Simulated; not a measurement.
The cell was built from the wurtzite type and relaxed in the same program, and has space group P6_3mc; it needn't be a known or the stable phase.

An input for HgS: DFT, PBE, all-electron LAPW, scalar-relativistic.

Command: `dft run input.yaml --threads 1 --pin off --max-ram 3072MiB --backend cpu --events-out ev --progress --plain --runs-dir out` The run took 4.2 min on 1 thread of Arm Neoverse V1, on a shared host, peak memory 0.75 GiB.

```yaml
crystal:
  lattice:
    - [4.2395103051, 0.0, 0.0]
    - [-2.1197551526, 3.6715236238, 0.0]
    - [0.0, 0.0, 6.9167921046]
  atoms:
    - { symbol: Hg, position: [0.3333333333, 0.6666666667, -0.0002646737] }
    - { symbol: Hg, position: [0.6666666667, 0.3333333333, 0.4997353263] }
    - { symbol: S, position: [0.3333333333, 0.6666666667, 0.3762646737] }
    - { symbol: S, position: [0.6666666667, 0.3333333333, 0.8762646737] }
kpoints:
  mp_grid: { grid: [12, 12, 6] }
  band_path:
    path:
      - [0.0, 0.0, 0.0]
      - [0.5, 0.0, 0.0]
      - [0.3333333333, 0.3333333333, 0.0]
      - [0.0, 0.0, 0.0]
      - [0.0, 0.0, 0.5]
      - [0.5, 0.0, 0.5]
      - [0.3333333333, 0.3333333333, 0.5]
      - [0.0, 0.0, 0.5]
      - [0.5, 0.0, 0.5]
    npoints: 14
scf:
  occupations: { method: fermi_dirac, width: 0.05 }
hamiltonian:
  xc: pbe
  pseudopotentials: { kind: all_electron, lapw: { basis_error: 0.001 } }
output:
  forces: true
  stress: true
  eigenvalues: true
  populations: true
  dos: { projected: true, de: 0.2, e_range: [-14, 8] }
```

Set-up and iterations as logged by the program (the results part is left out, to be predicted):

```
Hg: projections on atomic orbitals take those of the free atom 1s2 2s2 2p6 3s2 3p6 3d10 4s2 4p6 4d10 4f14 5s2 5p6 5d10 6s2, of charge +0.00 (hamiltonian.pseudopotentials.projection_atoms)
S: projections on atomic orbitals take those of the free atom 1s2 2s2 2p6 3s2 3p4, of charge +0.00 (hamiltonian.pseudopotentials.projection_atoms)
LAPW: plane waves up to 7.876 Å⁻¹, error target 1.0e-3 eV per atom; small_component_spin mean_spin; S in spheres of 1.118 Å, 14 of its electrons in bands, Dirac shells []; Hg in spheres of 1.474 Å, 34 of its electrons in bands, Dirac shells []
Engine: dft
Pseudopotentials: kind: all_electron
Pseudopotential: Hg, LAPW, valence charge 34, Koelling and Harmon's equation, gaussian nucleus
Pseudopotential: S, LAPW, valence charge 14, Koelling and Harmon's equation, gaussian nucleus
Functional definition: PBE
  parameter kappa = 0.804
  parameter beta = 0.06672455060314922
  exchange = pbe_x(kappa = kappa, mu = beta*pi^2/3)
  correlation = pbe_c(beta = beta)
Crystal: 4 atoms, lattice volume = 107.663 Å³
Basis set: ecut = 236.35073539389307 eV, 893 PW (Γ), exchange–correlation at level 2
Bands: 58, of which v1, the nominal top of the filled ones, is band 48 counted from 1 (47 counted from 0)
Symmetry: 12 space group operations
Space group: P63mc (ITA 186), of the structure as read, at distance tolerance 4.8e-5 Å
k-points: 76 of 864 (time reversal used)
Non-local potential: Hg, projectors of the file, none
Non-local potential: S, projectors of the file, none
Initial density: superposition of atomic densities (chi_scale 0.1, normalization cell, long waves kept (reshape's long-wave potential 0.00 eV rms))
Initial wavefunctions: plane waves of lowest kinetic energy (no species holds an atomic orbital)
Functional: x = pbe(κ = 0.804, μ = 0.2195149727645171), c = pbe(β = 0.06672455060314922)
iter 1 solved again at ethr=2.38e-3 eV; its pass at ethr=1.00e-1 eV (dr2=2.29e0 eV) is discarded
SCF iter   1: F=—  HF=-1089386.542645 eV  |F-HF|=—  |Δ(HF+E_count)|=         —  Δρ=3.22e-2  dr2=2.29e0  ethr=2.38e-3  ⟨swp⟩=2.0  Hψ=28131  notcnv=0
SCF iter   2: F=—  HF=-1089385.690213 eV  |F-HF|=—  |Δ(HF+E_count)|=   8.52e-1  Δρ=1.16e-2  dr2=2.50e-1  ethr=2.38e-3  ⟨swp⟩=3.0  Hψ=13716  notcnv=0
SCF iter   3: F=—  HF=-1089385.646450 eV  |F-HF|=—  |Δ(HF+E_count)|=   4.38e-2  Δρ=7.15e-3  dr2=9.82e-2  ethr=2.61e-4  ⟨swp⟩=2.0  Hψ=13187  notcnv=0
iter 4 solved again at ethr=6.23e-6 eV; its pass at ethr=1.02e-4 eV (dr2=5.98e-3 eV) is discarded
SCF iter   4: F=—  HF=-1089385.635768 eV  |F-HF|=—  |Δ(HF+E_count)|=         —  Δρ=2.08e-3  dr2=5.97e-3  ethr=6.23e-6  ⟨swp⟩=2.0  Hψ=22498  notcnv=0
the basis was enlarged: its passes take 10.0 MiB over the memory plan, 1 of 1 planned eigensolver slots
SCF iter   5: F=—  HF=-1089385.634749 eV  |F-HF|=—  |Δ(HF+E_count)|=   1.02e-3  Δρ=6.37e-4  dr2=3.74e-4  ethr=6.22e-6  ⟨swp⟩=2.0  Hψ=12771  notcnv=0
SCF iter   6: F=—  HF=-1089385.635376 eV  |F-HF|=—  |Δ(HF+E_count)|=   6.27e-4  Δρ=2.05e-4  dr2=5.92e-5  ethr=3.90e-7  ⟨swp⟩=3.0  Hψ=13349  notcnv=0
SCF iter   7: F=—  HF=-1089385.635488 eV  |F-HF|=—  |Δ(HF+E_count)|=   1.12e-4  Δρ=6.64e-5  dr2=7.74e-6  ethr=6.16e-8  ⟨swp⟩=3.0  Hψ=13499  notcnv=0
SCF iter   8: F=—  HF=-1089385.635509 eV  |F-HF|=—  |Δ(HF+E_count)|=   2.16e-5  Δρ=2.13e-5  dr2=8.74e-7  ethr=8.06e-9  ⟨swp⟩=3.0  Hψ=13857  notcnv=0
SCF iter   9: F=—  HF=-1089385.635513 eV  |F-HF|=—  |Δ(HF+E_count)|=   3.13e-6  Δρ=7.81e-6  dr2=1.40e-7  ethr=9.11e-10  ⟨swp⟩=3.0  Hψ=13801  notcnv=0
SCF iter  10: F=-1089385.635513 eV  HF=-1089385.635513 eV  |F-HF|=5.12e-9  |Δ(HF+E_count)|=   2.59e-7  Δρ=1.51e-6  dr2=4.80e-9  ethr=1.45e-10  ⟨swp⟩=3.0  Hψ=13947  notcnv=0
```

What pressure will this run report?

-0.01 GPa (positive in compression).

Is there a band gap?

None at this level of theory (metallic, semimetallic, or a small gap that the functional closes).
